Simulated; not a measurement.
TiSe: from a trial structure to a relaxed crystal

Method: DFT PBE, scalar-relativistic, plane waves, PAW. Cutoff 420 eV, Γ-centred k mesh, Gaussian smearing, no spin polarisation in the final step.

The start puts TiSe on the CuAu (L1_0) structure type (P4/mmm, No. 123), with Ti in place of Cu, Se in place of Au, at a guessed volume.

```yaml
crystal:
  lattice:
    - [3.03794, 0.00000, 0.00000]
    - [0.00000, 3.03794, 0.00000]
    - [0.00000, 0.00000, 3.98187]
  atoms:
    - { symbol: Ti, position: [0.50000, 0.50000, 0.50000] }
    - { symbol: Se, position: [0.00000, 0.00000, 0.00000] }
```

Cell and atoms relax at zero pressure; the relaxation can't lower the symmetry of the start. After a coarse first stage the cell is made exact in the group found at 0.06 Å.

Energies over the elements count from the elements' standard structures at the same level, with no empirical corrections.

Q: What does it relax into?

A: It ends in Pm-3m (No. 221). The result has the caesium chloride structure. Conventional cell: a = 3.204 Å. Ti has 8 Se at 2.77 Å and 6 Ti at 3.20 Å; around Se lie 8 Ti at 2.77 Å and 6 Se at 3.20 Å.

```
Ti Se
1.0
     3.20360    0.00000    0.00000
     0.00000    3.20360    0.00000
     0.00000    0.00000    3.20360
Ti Se
1 1
Direct
  0.50000 0.50000 0.50000
  0.00000 0.00000 0.00000
```

Q: What are its volume, energy, density and gap?

A: The volume per atom is 16.44 Å³. The density is 6.41 g/cm³, the energy over the elements is -0.85 eV/atom and the gap on the 18×18×18 mesh is 0 eV (a metal).

The final run used a 18×18×18 mesh on its 2-atom cell and 0.10 eV smearing. For metals, differences of a few meV/atom aren't resolved. A later test with randomly moved atoms came back to it.

Cost: 6 runs of about 13 core-minutes in all, on Arm Neoverse N1 (shared hosts).